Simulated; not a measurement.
Theory: DFT PBE, scalar-relativistic, plane waves, PAW. All cells share a 420 eV cutoff and Γ-centred k meshes spaced at most about 0.3 Å⁻¹ (about 0.25 or finer for metals, 2π included). No spin polarisation.

All energies are static (0 K, no zero-point motion).

Two relaxed structures of Ba2Br:

A.

```
CELL_PARAMETERS angstrom
0.00000 4.01121 4.01121
4.01121 0.00000 4.01121
4.01121 4.01121 0.00000
ATOMIC_POSITIONS crystal
Ba 0.25000 0.25000 0.25000
Ba 0.75000 0.75000 0.75000
Br 0.00000 0.00000 0.00000
```

B.

```
CELL_PARAMETERS angstrom
4.71356 0.00000 0.00000
0.00000 4.71356 0.00000
0.00000 0.00000 6.53777
ATOMIC_POSITIONS crystal
Ba 0.00000 0.00000 0.00000
Ba 0.50000 0.50000 0.50000
Br 0.50000 0.50000 0.00000
```

Problem. Which form is favoured at zero pressure, and by what margin per atom?

Solution. B is lower, by 234 meV/atom. A has the anti-fluorite type, space group Fm-3m (No. 225), 43.0 Å³/atom and no gap on its mesh; B has space group P4/mmm (No. 123), 48.4 Å³/atom and no gap. Counting Br atoms around Ba (those within 1.25 times the shortest such distance or 1.15 times the sum of covalent radii; a slash parts the counts of unlike sites), A has Ba 4 and B has Ba 2/4. The lower one is the more open, so pressure narrows the difference. In A, Ba is surrounded by 4 Br at 3.47 Å and 6 Ba at 4.01 Å; Br has 8 Ba at 3.47 Å. In B, around Ba on its first site lie 4 Br at 3.33 Å and 12 Ba at 4.67–4.71 Å; Ba on its second site is surrounded by 2 Br at 3.27 Å and 12 Ba at 4.67–4.71 Å; Br is surrounded by 6 Ba at 3.27–3.33 Å. Both come from invented guesses. The lowest form computed isn't among them: it has the anti-cadmium chloride type, space group R-3m (No. 166), 48.6 Å³/atom and lies 12 meV/atom below the best shown.

In Fm-3m, P4/mmm an odd number of electrons in the primitive cell allows no gap without spin; a larger cell or a magnetic state could open one. A magnetic state wasn't ruled out in cells without spin, among them Fm-3m, P4/mmm. Cells relaxed within their symmetry can be saddle points. Some types were kept out of the candidates beforehand, so the set may lack a known form.
